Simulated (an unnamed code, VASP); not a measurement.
# MgB2: VASP beside the unnamed code

```
Mg B
1.0
     0.00000    3.18005    3.18005
     3.18005    0.00000    3.18005
     3.18005    3.18005    0.00000
Mg B
2 4
Direct
  0.00000 0.00000 0.00000
  0.25000 0.25000 0.25000
  0.62500 0.12500 0.62500
  0.62500 0.62500 0.12500
  0.12500 0.62500 0.62500
  0.62500 0.62500 0.62500
```

Change from the starting cell: species swapped into the MgCu2 type (Fd-3m, No. 227).

Alike in both runs: task relaxation of cell and atoms; functional PBE; k mesh 6 × 6 × 6; occupations gaussian, width 0.1 eV; no spin polarisation.

```csv
,VASP,unnamed code
version,VASP 6.6.1,unnamed code
potentials or method,"VASP PAW PBE potentials, release 64 (Mg, B)","scalar-relativistic, plane waves, PAW"
plane-wave cutoff (eV),600,420
valence electrons in the cell,16,32
```

```tsv
	VASP	unnamed code	unnamed code less VASP
gap on the k mesh at the Fermi level, each at its own relaxed structure (eV)	none	none	-
relaxed volume (Å³/atom)	8.90	8.92	+0.020
relaxed cell length with the largest relative difference (Å)	4.227	4.230	+0.0031
energy change over the relaxation (meV/atom)	-127	-124	+2.7
```

A gap of «none» marks a metal or a gap that the smearing closes. The two sets of potentials don't hold the same shells in valence.

Caveats: the volume moved by over 15 % (VASP).

Cost of the runs:

|  | VASP | unnamed code |
| --- | --- | --- |
| wall time | not given | 5.9 s |
| run on | 1 core | 1 thread |
| processor | Intel Xeon 6975P-C (Granite Rapids) | Arm Neoverse V2 |
| launch command | `mpirun -np 1 vasp_std > vasp.out` | `dft run input.yaml --threads 1 --pin off --max-ram 2048MiB --backend cpu --events-out ev --progress --plain --runs-dir out` |

Each run was timed once on a shared host, so it is rough. The unnamed code's time covers its whole relaxation, of 5 steps. The unnamed code was a development build. These times show the scale of the cost.
